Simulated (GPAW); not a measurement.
# N K ELNES/XANES of wurtzite (GaN)₁₋ₓ(AlN)ₓ at x = 0.875 from DFT, part 2 of 3

What does the N K edge look like in wurtzite (GaN)₁₋ₓ(AlN)ₓ at x = 0.875?

GPAW 26.7.0; X-ray absorption from dipole matrix elements to empty bands, plane-wave PAW revPBE.

So far. Step 3 (The field without a hole): The mesh shows a gap of 3.78 eV. The excited electron is kept all the same, so that all members of the series, with or without a gap, are treated alike.

**5. Spectrum with XCH, N atom 2**

The holes are 5.0 Å apart. In GPAW the data set carries the hole's charge, so charge=0 means a charged cell and charge=-1 a neutral one. The excited electron is kept in the cell, where it fills the lowest empty states and screens the hole. After the field has converged, empty bands are computed with the density fixed and the dipole matrix elements are summed.

The absorber has 4 Al at 1.89 Å (tetrahedral).

Contents of xas.py:

```python
import numpy as np
from ase import Atoms
from ase.parallel import parprint, paropen
from gpaw import GPAW, PW, FermiDirac, Mixer, MixerDif, setup_paths
from gpaw.test import gen
setup_paths.insert(0, '.')
gen('N', name='fch1s', xcname='revPBE', corehole=(1, 0, 1), write_xml=True)
from gpaw.mpi import world
world.barrier()

atoms = Atoms('AlNAlNAlNAlNAlNAlNAlNGaN',
    cell=[[6.24325, 0, 0],
     [0, 5.406813, 0],
     [0, 0, 5.007375]],
    scaled_positions=[[0.0027708, 0.0010586, 0.002025],
     [0.0000365, 0.3334594, 0.1215825],
     [0.0017916, 0.3341668, 0.5010365],
     [0.0090083, 0.0057631, 0.6239272],
     [0.2494095, 0.5000964, 0.0014026],
     [0.2505167, 0.8319926, 0.1216403],
     [0.2499536, 0.832731, 0.5007688],
     [0.2494613, 0.5022692, 0.6208513],
     [0.4981637, 0.0010704, 0.0015717],
     [0.4987434, 0.3334071, 0.1211593],
     [0.4970453, 0.3342616, 0.5004875],
     [0.4907621, 0.0058286, 0.6235829],
     [0.7494071, 0.4965652, 0.001574],
     [0.7504204, 0.8328142, 0.104631],
     [0.7499002, 0.8339659, 0.5012747],
     [0.7493669, 0.4875521, 0.623153]],
    pbc=True)
atoms.calc = calc = GPAW(legacy_gpaw=True, mode=PW(500, force_complex_dtype=True), xc='revPBE', setups={1: 'fch1s'},
    kpts={'size': (3, 3, 3), 'gamma': True}, occupations=FermiDirac(0.04),
    charge=-1, mixer=Mixer(0.1, 5, 50), maxiter=150,
    convergence={'density': 0.0001, 'eigenstates': 1e-6}, txt='scf.txt')
energy = atoms.get_potential_energy() + calc.get_reference_energy()
ef = calc.get_fermi_level()
out = dict(energy=energy, fermi=ef, forces=atoms.get_forces().tolist())
parprint(f'all-electron energy {energy:.4f} eV, Fermi level {ef:.4f} eV')
ev = np.array([[calc.get_eigenvalues(k, s) for k in range(len(calc.get_ibz_k_points()))] for s in range(calc.get_number_of_spins())])
out['homo'], out['lumo'], out['counts'] = ev[ev < ef].max(), ev[ev > ef].min(), sorted(set((ev < ef).sum((0, 2)).tolist()))
out['filled'] = (ev[:, 0] < ef).sum(1).tolist()

from ase.units import Ha
from gpaw.xas import dipole_matrix_elements
nb = int(calc.get_number_of_electrons() / 2) + 88
top, nb = nb, nb + 8 + nb // 12
nscf = calc.fixed_density(kpts={'size': (4, 4, 5), 'gamma': True}, nbands=nb,
    convergence={'bands': top, 'eigenstates': 5e-3}, maxiter=60, txt='nscf.txt')
cell = atoms.cell.array
ops = [cell.T @ U.T @ np.linalg.inv(cell.T) for U in nscf.wfs.kd.symmetry.op_scc]
filled = [32]  # bands filled in the ground state, by spin
E = np.arange(-6, 30, 0.1)
fwhm = np.interp(E, [4, 25], [0.9, 3.5])
Y, X, zero, highest = 0, 0, 1e9, 1e9
for spin in range(nscf.get_number_of_spins()):
    wfs = nscf.wfs
    mine = wfs.bd.get_slice()  # this rank's bands
    A = dipole_matrix_elements(wfs.setups[1])
    eps = np.zeros((wfs.kd.nibzkpts, nb))
    d = np.zeros((3, A.shape[1], wfs.kd.nibzkpts, nb), complex)
    for kpt in wfs.kpt_u:
        if kpt.s == spin and 1 in kpt.P_ani:
            eps[kpt.k, mine] = kpt.eps_n * Ha
            d[:, :, kpt.k, mine] = (kpt.weight * wfs.nspins / 2) ** 0.5 * np.inner(A, kpt.P_ani[1])
    world.sum(eps)
    world.sum(d)
    T = np.einsum('amkn,bmkn->abkn', d, d.conj()).real
    T = sum(np.einsum('ai,ijkn,bj->abkn', R, T, R) for R in ops) / len(ops)
    empty = np.ones_like(eps, bool) & (np.arange(nb) >= filled[spin])
    zero, highest = min(zero, eps[empty].min()), min(highest, eps[:, top - 1].min())
    lines = [(eps, T, empty)] if spin == 0 else lines + [(eps, T, empty)]
for eps, T, empty in lines:
    f = np.einsum('aakn->akn', T).reshape(3, -1)
    x = eps.ravel() - zero
    w = np.interp(x, E, fwhm) / 2.35482
    g = np.exp(-0.5 * ((E[:, None] - x) / w) ** 2) / (w * (2 * np.pi) ** 0.5)
    Y = Y + (f * empty.ravel()) @ g.T
    X = X + (f * ~empty.ravel()) @ g.T
out.update(E=E.round(2).tolist(), xas=Y.tolist(), xes=X.tolist(), zero=zero, valid=highest - zero, nk=len(eps), nb=nb)
for i in range(0, len(E), 10):
    parprint(f'{E[i]:7.2f}', *(f'{v:10.3e}' for v in Y[:, i]))
import json
with paropen('out.json', 'w') as f:
    json.dump(out, f)
```

Run with:

```sh
OMP_NUM_THREADS=1 mpirun -n 4 gpaw python xas.py
```

Numbers of over 12 decimals in the logs are rounded to 6 here.

The log of the run:

```text
Input parameters:
  charge: -1
  convergence: {density: 0.0001,
                eigenstates: 1e-06}
  kpts: {gamma: True,
         size: (3, 3, 3)}
  maxiter: 150
  mixer: {backend: pulay,
          beta: 0.1,
          method: separate,
          nmaxold: 5,
          weight: 50}
  mode: {ecut: 500.0,
         force_complex_dtype: True,
         name: pw}
  occupations: {fixmagmom: False,
                name: fermi-dirac,
                width: 0.04}
  setups: {1: fch1s}
  xc: revPBE

Initialize ...

[... PAW data sets ...]

Reference energy: -110574.195147  # eV

Spin-paired calculation

[... convergence settings ...]
Symmetries present (total): 1
  [... symmetry matrices ...]

27 k-points: 3 x 3 x 3 Monkhorst-Pack grid
14 k-points in the irreducible part of the Brillouin zone
       k-points in crystal coordinates                weights
   0:     0.00000000    0.00000000    0.00000000          1/27
   1:     0.00000000    0.00000000    0.33333333          2/27
   2:     0.00000000    0.33333333   -0.33333333          2/27
   3:     0.00000000    0.33333333    0.00000000          2/27
   4:     0.00000000    0.33333333    0.33333333          2/27
   5:     0.33333333   -0.33333333   -0.33333333          2/27
   6:     0.33333333   -0.33333333    0.00000000          2/27
   7:     0.33333333   -0.33333333    0.33333333          2/27
   8:     0.33333333    0.00000000   -0.33333333          2/27
   9:     0.33333333    0.00000000    0.00000000          2/27
          ...
  13:     0.33333333    0.33333333    0.33333333          2/27

Wave functions: Plane wave expansion
  Cutoff energy: 500.000 eV
  Number of coefficients (min, max): 4271, 4314
  Pulay-stress correction: 0.000000 eV/Ang^3 (de/decut=0.000000)
  Using FFTW library
  Wavefunction extrapolation:
    Improved wavefunction reuse through dual PAW basis

Occupation numbers: Fermi-Dirac:
  width: 0.0400  # eV

Eigensolver
   Davidson(niter=2)

Densities:
  Coarse grid: 35*28*27 grid
  Fine grid: 70*56*54 grid
  Total Charge: 0.000000

Density mixing:
  Method: separate
  Backend: pulay
  Linear mixing parameter: 0.1
  old densities: 5
  Width of damping distribution: 1.1
  Damping of long wavelength oscillations: 50

[... Hamiltonian set-up ...]
Number of atoms: 16
Number of atomic orbitals: 64
Number of bands in calculation: 43
Number of valence electrons: 65
Bands to converge: occupied

... initialized

Initializing position-dependent things.

Density initialized from atomic densities
Creating initial wave functions:
  43 bands from LCAO basis set

Positions:
   0 Al     0.017299    0.005724    0.010140    ( 0.0000,  0.0000,  0.0000)
   1 N      0.000228    1.802953    0.608809    ( 0.0000,  0.0000,  0.0000)
   2 Al     0.011185    1.806777    2.508878    ( 0.0000,  0.0000,  0.0000)
   3 N      0.056241    0.031160    3.124237    ( 0.0000,  0.0000,  0.0000)
   4 Al     1.557126    2.703928    0.007023    ( 0.0000,  0.0000,  0.0000)
   5 N      1.564038    4.498428    0.609099    ( 0.0000,  0.0000,  0.0000)
   6 Al     1.560523    4.502421    2.507537    ( 0.0000,  0.0000,  0.0000)
[...]
13 N      4.685062    4.502871    0.523927    ( 0.0000,  0.0000,  0.0000)
  14 Ga     4.681814    4.509098    2.510070    ( 0.0000,  0.0000,  0.0000)
  15 N      4.678485    2.636103    3.120361    ( 0.0000,  0.0000,  0.0000)

Unit cell:
           periodic     x           y           z      points  spacing
  1. axis:    yes    6.243250    0.000000    0.000000    35     0.1784
  2. axis:    yes    0.000000    5.406813    0.000000    28     0.1931
  3. axis:    yes    0.000000    0.000000    5.007375    27     0.1855

  Lengths:   6.243250   5.406813   5.007375
  Angles:   90.000000  90.000000  90.000000

Effective grid spacing dv^(1/3) = 0.1855

iter:   1  -136.019523
iter:   2  -128.194454   -1.03  -0.61
iter:   3  -118.935432   -0.43  -0.70
iter:   4  -119.008161   -2.08  -1.09
iter:   5  -119.205486   -2.12  -1.18
iter:   6  -119.154701   -1.80  -1.70
iter:   7  -119.076583   -2.49  -1.83
iter:   8  -119.075415   -3.72  -2.37
iter:   9  -119.075228c  -3.82  -2.56
iter:  10  -119.074236c  -4.14  -2.58
iter:  11  -119.074231c  -4.94  -3.07
iter:  12  -119.074180c  -5.39  -3.19
iter:  13  -119.074171c  -6.55c -3.27
iter:  14  -119.074147c  -6.07c -3.37
iter:  15  -119.074140c  -6.72c -3.84
iter:  16  -119.074137c  -6.89c -3.85
iter:  17  -119.074140c  -7.23c -3.96
iter:  18  -119.074142c  -7.71c -4.14c

Converged after 18 iterations.

Dipole moment: (-4.311984, 0.578315, -7.686629) |e|*Ang

Energy contributions relative to reference atoms: (reference = -110574.195147)

Kinetic:       +149.563320
Potential:     -127.132032
External:        +0.000000
XC:            -140.971430
Entropy (-ST):   -0.017301
Local:           -0.525349
SIC:             +0.000000
--------------------------
Free energy:   -119.082792
Extrapolated:  -119.074142

Showing only first 2 kpts
 Kpt  Band  Eigenvalues  Occupancy
  0    30      6.18193    2.00000
  0    31      6.28020    2.00000
  0    32      9.70435    2.00000
  0    33     11.84332    0.00000

  1    30      6.05794    2.00000
  1    31      6.13869    2.00000
  1    32     10.89595    1.99929
[...]
Fermi level: 11.21387

No gap
No difference between direct/indirect transitions

Forces in eV/Ang:
  0 Al    0.04081   -1.13423   -0.59285
  1 N    -0.04684    0.00474    0.35694
  2 Al    0.01223   -0.01243    1.21377
  3 N     0.17669    0.49111   -0.06412
  4 Al    1.11961    0.50845   -0.48346
  5 N    -0.41386   -0.08079    0.08092
  6 Al    0.24113    0.12987    0.08513
[...]
13 N     0.35877    0.03144   -0.20713
 14 Ga   -0.25194    0.07057    0.05018
 15 N     0.41515   -0.42411    0.08730
Scalar-relativistic atomic revPBE calculation for N (Nitrogen, Z=7)
Core hole in 1s state (1s occupation: 1.0)
300 radial gridpoints.
|------------------------------------------------|
|------------------------------------------------|
[... the atom generator's iteration count ...]

Energy contributions:
-------------------------
Kinetic:      +38.936128
XC:            -4.786896
Potential:    -73.200244
-------------------------
Total:        -39.051011

state      eigenvalue         ekin         rmax
-----------------------------------------------
1s^1.0 :   -16.795651    23.734607        0.144
2s^2.0 :    -1.346526     3.193993        0.909
2p^3.0 :    -0.919464     2.937845        0.789
-----------------------------------------------
(units: Bohr and Hartree)

Generating PAW setup
Kinetic energy of the core from tauc = 23.749741
Cutoffs:
rc(s)=1.140
rc(p)=1.000
rc(d)=1.090
rc(vbar)=1.120
rc(comp)=1.090
rc(nct)=1.140

Kinetic energy of the core states: 23.734607
Charge: 1.0
Core electrons: 1.0
Valence electrons: 5.0
Pseudo-core charge: 0.003676
Shape function alpha=8.417
Pseudo-electron charge 4.919007
state    eigenvalue         norm
--------------------------------
2s(2) :    -1.346526     1.101578
*s    :    -0.346526
2p(3) :    -0.919464     0.904058
*p    :     0.080536
*d    :     0.000000
--------------------------------

Diagonalizing with gridspacing h=0.050

state   all-electron     PAW
-------------------------------
2s:      -1.346526    -1.348014
2p:      -0.919464    -0.923525
*d:                   -0.068331
*f:                   -0.014296
-------------------------------
all-electron energy -110693.2693 eV, Fermi level 11.2139 eV
[...]
27.00  9.268e-05  9.454e-05  9.622e-05
  28.00  1.003e-04  9.890e-05  9.468e-05
  29.00  9.581e-05  9.355e-05  8.457e-05
```

Run time: 1.8 min. Hardware: 4 MPI ranks of Arm Neoverse V2, shared host; peak memory 0.46 GiB.

The N K spectrum, N atom 2, excited-electron core hole (neutral cell) (energy from the bottom of the conduction band, which holds the excited electron; intensity scaled to a mean of 1 over the first 20 eV):

| E (eV) | isotropic | ε ∥ x | ε ∥ y | ε ∥ z |
| --- | --- | --- | --- | --- |
| -2.00 | 0.00 | 0.00 | 0.00 | 0.00 |
| -1.25 | 0.00 | 0.00 | 0.00 | 0.00 |
| -0.50 | 0.00 | 0.00 | 0.00 | 0.00 |
| 0.25 | 0.01 | 0.02 | 0.01 | 0.01 |
| 1.00 | 0.14 | 0.16 | 0.12 | 0.13 |
| 1.75 | 0.87 | 0.93 | 0.73 | 0.93 |
| 2.50 | 1.84 | 1.90 | 1.73 | 1.90 |
| 3.25 | 1.57 | 1.50 | 1.67 | 1.55 |
| 4.00 | 1.52 | 1.45 | 1.81 | 1.31 |
| 4.75 | 2.06 | 2.19 | 2.36 | 1.64 |
| 5.50 | 2.12 | 2.27 | 2.18 | 1.90 |
| 6.25 | 1.64 | 1.77 | 1.43 | 1.71 |
| 7.00 | 1.76 | 1.56 | 1.49 | 2.22 |
| 7.75 | 1.84 | 1.59 | 1.63 | 2.31 |
| 8.50 | 1.30 | 1.14 | 1.27 | 1.48 |
| 9.25 | 0.84 | 0.89 | 0.96 | 0.66 |
| 10.00 | 0.67 | 0.79 | 0.84 | 0.38 |
| 10.75 | 0.70 | 0.84 | 0.79 | 0.47 |
| 11.50 | 0.70 | 0.79 | 0.68 | 0.63 |
| 12.25 | 0.57 | 0.56 | 0.50 | 0.65 |
| 13.00 | 0.42 | 0.37 | 0.36 | 0.52 |
| 13.75 | 0.37 | 0.34 | 0.35 | 0.44 |
| 14.50 | 0.44 | 0.42 | 0.44 | 0.45 |
| 15.25 | 0.50 | 0.48 | 0.52 | 0.49 |
| 16.00 | 0.52 | 0.49 | 0.53 | 0.55 |
| 16.75 | 0.59 | 0.52 | 0.57 | 0.66 |
| 17.50 | 0.73 | 0.68 | 0.70 | 0.81 |
| 18.25 | 0.91 | 0.91 | 0.89 | 0.94 |
| 19.00 | 1.05 | 1.11 | 1.05 | 1.00 |
| 19.75 | 1.13 | 1.22 | 1.16 | 1.03 |
| 20.50 | 1.18 | 1.26 | 1.23 | 1.06 |
| 21.25 | 1.21 | 1.26 | 1.27 | 1.09 |
| 22.00 | 1.17 | 1.20 | 1.21 | 1.10 |
| 22.75 | 1.07 | 1.07 | 1.07 | 1.07 |
| 23.50 | 0.93 | 0.90 | 0.89 | 1.00 |

Main maxima below 23 eV (height): 2.6 eV (1.86), 5.2 eV (2.25), 7.5 eV (1.90), 11.2 eV (0.71) and 21.2 eV (1.21). A K edge sees empty p states on the absorber.

The total-energy difference is 407.54 eV. One term is added: -7.82 eV, since the hole is spin-paired here and a spin-polarised one costs that much less in the free atom (computed apart). The photon energy is then 399.72 eV. The functional leaves an error of a few eV in such absolute values.

**6. Reference energy of the cell**

The absorbing element, whose data set is made anew, changes for the next run, so it gets a reference energy of its own.

Contents of scf.py:

```python
import numpy as np
from ase import Atoms
from ase.parallel import parprint, paropen
from gpaw import GPAW, PW, FermiDirac, Mixer, MixerDif, setup_paths
from gpaw.test import gen
setup_paths.insert(0, '.')
gen('Ga', name='nch1s', xcname='revPBE', corehole=(1, 0, 0), write_xml=True)
from gpaw.mpi import world
world.barrier()

atoms = Atoms('AlNAlNAlNAlNAlNAlNAlNGaN',
    cell=[[6.24325, 0, 0],
     [0, 5.406813, 0],
     [0, 0, 5.007375]],
    scaled_positions=[[0.0027708, 0.0010586, 0.002025],
     [0.0000365, 0.3334594, 0.1215825],
     [0.0017916, 0.3341668, 0.5010365],
     [0.0090083, 0.0057631, 0.6239272],
     [0.2494095, 0.5000964, 0.0014026],
     [0.2505167, 0.8319926, 0.1216403],
     [0.2499536, 0.832731, 0.5007688],
     [0.2494613, 0.5022692, 0.6208513],
     [0.4981637, 0.0010704, 0.0015717],
     [0.4987434, 0.3334071, 0.1211593],
     [0.4970453, 0.3342616, 0.5004875],
     [0.4907621, 0.0058286, 0.6235829],
     [0.7494071, 0.4965652, 0.001574],
     [0.7504204, 0.8328142, 0.104631],
     [0.7499002, 0.8339659, 0.5012747],
     [0.7493669, 0.4875521, 0.623153]],
    pbc=True)
atoms.calc = calc = GPAW(legacy_gpaw=True, mode=PW(500, force_complex_dtype=True), xc='revPBE', setups={14: 'nch1s'},
    kpts={'size': (3, 3, 3), 'gamma': True}, occupations=FermiDirac(0.02),
    charge=0, mixer=Mixer(0.1, 5, 50), maxiter=150,
    convergence={'density': 0.0001, 'eigenstates': 1e-6}, txt='scf.txt')
energy = atoms.get_potential_energy() + calc.get_reference_energy()
ef = calc.get_fermi_level()
out = dict(energy=energy, fermi=ef, forces=atoms.get_forces().tolist())
parprint(f'all-electron energy {energy:.4f} eV, Fermi level {ef:.4f} eV')
ev = np.array([[calc.get_eigenvalues(k, s) for k in range(len(calc.get_ibz_k_points()))] for s in range(calc.get_number_of_spins())])
out['homo'], out['lumo'], out['counts'] = ev[ev < ef].max(), ev[ev > ef].min(), sorted(set((ev < ef).sum((0, 2)).tolist()))
out['filled'] = (ev[:, 0] < ef).sum(1).tolist()
import json
with paropen('out.json', 'w') as f:
    json.dump(out, f)
```

Run with:

```sh
OMP_NUM_THREADS=1 mpirun -n 4 gpaw python scf.py
```

The log of the run:

```text
Input parameters:
  convergence: {density: 0.0001,
                eigenstates: 1e-06}
  kpts: {gamma: True,
         size: (3, 3, 3)}
  maxiter: 150
  mixer: {backend: pulay,
          beta: 0.1,
          method: separate,
          nmaxold: 5,
          weight: 50}
  mode: {ecut: 500.0,
         force_complex_dtype: True,
         name: pw}
  occupations: {fixmagmom: False,
                name: fermi-dirac,
[...]
4s(2) :    -0.326311     1.132991
*s    :     0.673689
4p(1) :    -0.092959     1.011308
*p    :     0.907041
*d    :     0.000000
--------------------------------

Diagonalizing with gridspacing h=0.050

state   all-electron     PAW
-------------------------------
4s:      -0.326311    -0.326463
4p:      -0.092959    -0.093044
*d:                    0.026030
*f:                    0.060048
-------------------------------
all-electron energy -111100.8073 eV, Fermi level 7.1126 eV
[key lines of the parts left out:]
Converged after 14 iterations.
Dipole moment: (-4.275798, 0.713092, -7.410179) |e|*Ang
Free energy:   -106.062772
Fermi level: 7.11264
```

Run time: 19 s. Hardware: 4 MPI ranks; peak memory 0.26 GiB; 78 s of CPU time.

Reference energy: -111100.807 eV with the cores included.

[end of part 2 of 3]

[Banner, clock and machine lines of the logs are left out without a mark of their own.]

[Logs are printed without paths, hosts, clocks, repeated set-up lines and the standing remarks that a program may print on its own settings, such as how far it seeks lower states.]

[Hosts, paths, dates, database ids (printed as entryN), source tags and the programs' standing remarks are cut or masked in the printed files.]

[Lists of maxima count a maximum above −3 eV only where it reaches 4 % of the highest in the window and stands out from its surroundings by 2 % of it (1.5 % where it reaches 55 %); shoulders and weaker maxima are passed over, and of the rest the first, up to two pre-edge ones and the few strongest are named.]
